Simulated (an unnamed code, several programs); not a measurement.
AgTlS₂, ordered on the wurtzite lattice (P3m1) with 4 atoms a cell, relaxed with PBE in the unnamed code (plane waves, PAW): it is trigonal, P3m1 (No. 156); a = 4.235 Å, c = 6.870 Å in the conventional setting, 26.68 Å³ an atom. Around Ag lie 4 S at 2.51–2.64 Å; around Tl lie 4 S at 2.53–2.69 Å; around S lie 1 Ag at 2.64 Å and 3 Tl at 2.69 Å; around S lie 3 Ag at 2.51 Å and 1 Tl at 2.53 Å. The cell was then scaled with its shape and fractional coordinates held, which makes it stiffer than a relaxed compression. These are computed values for a spin-unpolarised cell that may be hypothetical; none is a measurement.

```
V (Å³/atom)  E (meV/atom)
     25.079         15.94
     26.679          0.00
     27.480          3.29
     28.280         12.48
```

Task: Pass a cubic E = c₀ + c₁u + c₂u² + c₃u³, with u = V − 26.880 Å³, through these points.

Result: c₀ = 0.20, c₁ = +2.097, c₂ = 5.312, c₃ = -0.3906 (meV and Å³).

Task: Where is the minimum, and what bulk modulus follows?

Result: dE/du = 0 at u = -0.193, so V₀ = 26.69 Å³. B = V₀ d²E/dV² = 26.69 × (2c₂ + 6c₃u) = 26.69 × 11.078 = 296 meV/Å³, and 1 meV/Å³ is 0.16022 GPa: 47 GPa. A third-order Birch-Murnaghan fit to all five points gives 26.68 Å³ and 47 GPa.

Task: Predict the energy and the pressure at the withheld volume, 25.879 Å³.

Result: With u = -1.001: E ≈ 3.82 meV and P = −dE/dV ≈ +1.56 GPa. The run gives 3.76 meV and, from its stress, +1.54 GPa.

Time and hardware: 5 of the runs behind this (PBE single point; inputs of 4 atoms) took 5.2 to 5.5 s of wall time each (median 5.3 s), on 2 threads of Arm Neoverse N1. Launch command: `dft run input.yaml --threads 2 --pin off --max-ram 2764MiB --backend cpu --events-out ev --progress --plain --runs-dir out`. The hosts were shared, so the times are rough. The unnamed code was a development build.
